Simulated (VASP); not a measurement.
VASP 6.6.1, PBEsol single-point calculation, Cu2S (antifluorite)

INCAR

```
LWAVE = .FALSE.
LCHARG = .FALSE.
ISIF = 2
IBRION = -1
LREAL = .FALSE.
NSW = 0
NELM = 120
SIGMA = 0.02
NBANDS = 21
LASPH = .TRUE.
PREC = Accurate
EDIFF = 1E-7
GGA = PS
ENCUT = 520
ISMEAR = -1
```

KPOINTS

```
KPOINTS created by Atomic Simulation Environment
0
Gamma
8 8 8
0 0 0
```

KPOINTS_OPT

```
special points
6
Reciprocal
0.0000000000 0.0000000000 0.0000000000 1
0.5000000000 0.0000000000 0.5000000000 1
0.5000000000 0.2500000000 0.7500000000 1
0.3750000000 0.3750000000 0.7500000000 1
0.5000000000 0.5000000000 0.5000000000 1
0.6250000000 0.2500000000 0.6250000000 1
```

POSCAR

```
S  Cu
 1.0000000000000000
     0.0000000000000000    2.7645764564161022    2.7645764564161022
     2.7645764564161022    0.0000000000000000    2.7645764564161022
     2.7645764564161022    2.7645764564161022    0.0000000000000000
 S   Cu
   1   2
Cartesian
 -0.0000000000000000  0.0000000000000000  0.0000000000000000
  1.3822882282080509  1.3822882282080509  1.3822882282080509
  4.1468646846241528  4.1468646846241528  4.1468646846241528
```

VASP ran with the recommended PBE PAW datasets (28 valence electrons in the cell).

Command

```
mpirun -np 1 vasp_std
```

OSZICAR

```
N       E                     dE             d eps       ncg     rms          rms(c)
DAV:   1     0.185374419796E+03    0.18537E+03   -0.12874E+04  1250   0.195E+03
DAV:   2    -0.294118915857E+00   -0.18567E+03   -0.17746E+03  1223   0.330E+02
DAV:   3    -0.142814687286E+02   -0.13987E+02   -0.13390E+02  1499   0.109E+02
DAV:   4    -0.147903845750E+02   -0.50892E+00   -0.50652E+00  1612   0.196E+01
DAV:   5    -0.148054141625E+02   -0.15030E-01   -0.15025E-01  1652   0.294E+00    0.145E+01
DAV:   6    -0.144442954888E+02    0.36112E+00   -0.19365E+01  1441   0.106E+02    0.838E+00
DAV:   7    -0.132746526829E+02    0.11696E+01   -0.48656E+00  1471   0.606E+01    0.301E+00
DAV:   8    -0.132751753278E+02   -0.52264E-03   -0.24252E-01  1934   0.856E+00    0.129E+00
DAV:   9    -0.132615651105E+02    0.13610E-01   -0.46442E-02  1716   0.514E+00    0.154E-01
DAV:  10    -0.132617280079E+02   -0.16290E-03   -0.24190E-03  1921   0.564E-01    0.970E-02
DAV:  11    -0.132617197887E+02    0.82192E-05   -0.65946E-04  1481   0.633E-01    0.429E-02
DAV:  12    -0.132616876405E+02    0.32148E-04   -0.91204E-05  1489   0.245E-01    0.195E-02
DAV:  13    -0.132616854705E+02    0.21700E-05   -0.96853E-06  1987   0.660E-02    0.304E-03
DAV:  14    -0.132616857157E+02   -0.24526E-06   -0.15415E-06  1952   0.166E-02    0.533E-03
DAV:  15    -0.132616856970E+02    0.18742E-07   -0.70935E-08   938   0.637E-03
   1 F= -.13261686E+02 E0= -.13261609E+02  d E =-.153569E-03
       N       E                     dE             ncg
DAV:   1     0.255315582471E+04   -0.33036E+04      252
DAV:   2     0.143422077803E+04   -0.11189E+04      262
DAV:   3     0.134559868012E+04   -0.88622E+02      295
DAV:   4     0.134260884930E+04   -0.29898E+01      326
DAV:   5     0.134250565497E+04   -0.10319E+00      337
DAV:   6     0.134250191132E+04   -0.37436E-02      366
DAV:   7     0.134250190070E+04   -0.10622E-04      329
DAV:   8     0.134250190049E+04   -0.20964E-06      289
DAV:   9     0.134250190049E+04   -0.40609E-08      216
```

From OUTCAR

```
k-points           NKPTS =     29   k-points in BZ     NKDIM =     29   number of bands    NBANDS=     21

   NELECT =      28.0000    total number of electrons

   dimension x,y,z NGX =    30 NGY =   30 NGZ =   30
   dimension x,y,z NGXF=    60 NGYF=   60 NGZF=   60

  energy-cutoff  :      520.00
  volume of cell :       42.26
      direct lattice vectors                 reciprocal lattice vectors
     0.000000000  2.764576456  2.764576456    -0.180859531  0.180859531  0.180859531
     2.764576456  0.000000000  2.764576456     0.180859531 -0.180859531  0.180859531
     2.764576456  2.764576456  0.000000000     0.180859531  0.180859531 -0.180859531

 k-points in reciprocal lattice and weights: KPOINTS created by Atomic Simulation Env
   0.00000000  0.00000000  0.00000000       0.002
   0.12500000  0.00000000  0.00000000       0.016
   0.25000000  0.00000000  0.00000000       0.016
   0.37500000  0.00000000  0.00000000       0.016
   0.50000000  0.00000000  0.00000000       0.008
   0.12500000  0.12500000  0.00000000       0.012
   0.25000000  0.12500000  0.00000000       0.047
   0.37500000  0.12500000  0.00000000       0.047
   ...

 E-fermi :   7.4414

 k-point     1 :       0.0000    0.0000    0.0000
  band No.  band energies     occupation
      1      -8.1055      2.00000
      2       1.5688      2.00000
      3       1.5688      2.00000
      4       1.5688      2.00000
      5       3.5303      2.00000
      6       3.5303      2.00000
      7       5.0289      2.00000
      8       5.0289      2.00000
      9       5.0289      2.00000
     10       5.5057      2.00000
     11       5.5057      2.00000
     12       6.4870      2.00000
     13       7.4275      1.33506
     14       7.4275      1.33505
     15       7.4275      1.33505
     16      10.6793      0.00000
     17      10.6793      0.00000
     18      10.6793      0.00000
     19      16.3210      0.00000
     20      17.3613      0.00000
     21      17.3613      0.00000

 k-point     2 :       0.1250    0.0000    0.0000
  band No.  band energies     occupation
      1      -7.9899      2.00000
      2       1.2556      2.00000
      3       1.6020      2.00000
      4       1.6020      2.00000
      5       3.5848      2.00000
      6       3.5848      2.00000
      7       4.9389      2.00000
      8       4.9727      2.00000
      9       4.9727      2.00000
     10       5.3916      2.00000
     11       5.3916      2.00000
     12       6.2578      2.00000
     13       7.2771      1.99946
     14       7.2771      1.99946
     15       7.6092      0.00046
     16      10.6315      0.00000
     17      11.0776      0.00000
     18      11.0776      0.00000
     19      16.2335      0.00000
     20      16.2335      0.00000
     21      16.9183      0.00000

 k-point     3 :       0.2500    0.0000    0.0000
  band No.  band energies     occupation
      1      -7.6872      2.00000
      2       0.5509      2.00000
      3       1.6842      2.00000
      4       1.6842      2.00000
      5       3.7487      2.00000
      6       3.7487      2.00000
      7       4.7189      2.00000
      8       4.8051      2.00000
      9       4.8051      2.00000
     10       5.1150      2.00000
     11       5.1150      2.00000
     12       5.6106      2.00000
     13       7.0477      2.00000
     14       7.0477      2.00000
     15       7.8748      0.00000
     16      11.2619      0.00000
     17      11.7477      0.00000
     18      11.7477      0.00000
     19      15.7618      0.00000
     20      15.7618      0.00000
     21      16.3915      0.00000

 k-point     4 :       0.3750    0.0000    0.0000
  band No.  band energies     occupation
      1      -7.3409      2.00000
      2      -0.1385      2.00000
      3       1.7704      2.00000
      4       1.7704      2.00000
      5       4.0052      2.00000
      6       4.0052      2.00000
      7       4.5160      2.00000
      8       4.5934      2.00000
      9       4.5934      2.00000
     10       4.7970      2.00000
     11       4.7970      2.00000
     12       4.9865      2.00000
     13       6.9106      2.00000
     14       6.9106      2.00000
     15       7.9586      0.00000
     16      11.9510      0.00000
     17      11.9510      0.00000
     18      12.6047      0.00000
     19      16.0494      0.00000
     20      16.7291      0.00000
     21      16.7291      0.00000

 k-point     5 :       0.5000    0.0000    0.0000
  band No.  band energies     occupation
      1      -7.1804      2.00000
      2      -0.4315      2.00000
      3       1.8075      2.00000
      4       1.8075      2.00000
      5       4.2133      2.00000
      6       4.2133      2.00000
      7       4.4588      2.00000
      8       4.4996      2.00000
      9       4.4997      2.00000
     10       4.5723      2.00000
     11       4.5723      2.00000
     12       4.7236      2.00000
     13       6.8681      2.00000
     14       6.8681      2.00000
     15       7.9718      0.00000
     16      11.9206      0.00000
     17      11.9206      0.00000
     18      13.3720      0.00000
     19      16.1842      0.00000
     20      18.4784      0.00000
     21      18.4784      0.00000

 k-point     6 :       0.1250    0.1250    0.0000
  band No.  band energies     occupation
      1      -7.9515      2.00000
      2       1.1682      2.00000
      3       1.6157      2.00000
      4       1.6157      2.00000
      5       3.5766      2.00000
      6       3.6153      2.00000
      7       4.9058      2.00000
      8       4.9058      2.00000
      9       5.0145      2.00000
     10       5.2258      2.00000
     11       5.5020      2.00000
     12       6.2983      2.00000
     13       6.9924      2.00000
     14       6.9924      2.00000
     15       8.0804      0.00000
     16      10.2739      0.00000
     17      11.3458      0.00000
     18      11.3458      0.00000
     19      14.9542      0.00000
     20      17.4323      0.00000
     21      17.6089      0.00000

 k-point     7 :       0.2500    0.1250    0.0000
  band No.  band energies     occupation
      1      -7.7105      2.00000
      2       0.6695      2.00000
      3       1.6401      2.00000
      4       1.6848      2.00000
      5       3.6729      2.00000
      6       3.7360      2.00000
      7       4.7339      2.00000
      8       4.7593      2.00000
      9       4.8073      2.00000
     10       5.0539      2.00000
     11       5.3663      2.00000
     12       5.8823      2.00000
     13       6.6480      2.00000
     14       6.6903      2.00000
     15       8.6024      0.00000
     16      10.4245      0.00000
     17      11.8556      0.00000
     18      12.0261      0.00000
     19      14.4026      0.00000
     20      17.0178      0.00000
     21      17.8397      0.00000

 k-point     8 :       0.3750    0.1250    0.0000
  band No.  band energies     occupation
      1      -7.3738      2.00000
      2       0.0825      2.00000
      3       1.6002      2.00000
      4       1.7710      2.00000
      5       3.8678      2.00000
      6       3.9295      2.00000
      7       4.4826      2.00000
      8       4.5383      2.00000
      9       4.5818      2.00000
     10       4.9082      2.00000
     11       5.0508      2.00000
     12       5.2363      2.00000
     13       6.4583      2.00000
     14       6.5882      2.00000
     15       8.7812      0.00000
     16      11.6170      0.00000
     17      11.8055      0.00000
     18      12.3952      0.00000
     19      15.3530      0.00000
     20      17.2853      0.00000
     21      17.5249      0.00000

 k-point     9 :       0.5000    0.1250    0.0000
  band No.  band energies     occupation
      1      -7.1417      2.00000
      2      -0.2806      2.00000
      3       1.5303      2.00000
      4       1.8195      2.00000
      5       4.0703      2.00000
      6       4.1191      2.00000
      7       4.2980      2.00000
      8       4.4723      2.00000
      9       4.5182      2.00000
     10       4.7327      2.00000
     11       4.7372      2.00000
     12       4.8531      2.00000
     13       6.3674      2.00000
     14       6.6116      2.00000
     15       8.7745      0.00000
     16      11.4875      0.00000
     17      12.4157      0.00000
     18      13.2537      0.00000
     19      16.3483      0.00000
     20      17.4606      0.00000
     21      18.2756      0.00000

 ...

  Total       -0.8358329     -0.8358329     -0.8358329      0.0000000      0.0000000     -0.0000000
  in kB      -31.6894163    -31.6894163    -31.6894163      0.0000000      0.0000000     -0.0000000
  external PRESSURE =     -31.6894163 kB  Pullay stress =       0.0000000 kB

 POSITION                                       TOTAL-FORCE (eV/Angst)
 -----------------------------------------------------------------------------------
      0.00000      0.00000      0.00000         0.000000     -0.000000      0.000000
      1.38229      1.38229      1.38229        -0.000000     -0.000000      0.000000
      4.14686      4.14686      4.14686         0.000000      0.000000     -0.000000
 -----------------------------------------------------------------------------------
    total drift:                               -0.000000      0.000000      0.000000

  FREE ENERGIE OF THE ION-ELECTRON SYSTEM (eV)
  ---------------------------------------------------
  free  energy   TOTEN  =       -13.2616856970 eV

  energy  without entropy=      -13.2615321283  energy(sigma->0) =      -13.26160891
```

```json
{
  "gap between bands v and c": "0.00 eV",
  "least direct gap": "0.00 eV",
  "pressure": "-3.2 GPa"
}
```

Band v is the last that the valence electrons fill when counted band by band, and c is the next.

The run took about 31 s on one core of a shared host (Intel Xeon Platinum 8488C) and held 0.19 GiB at most.
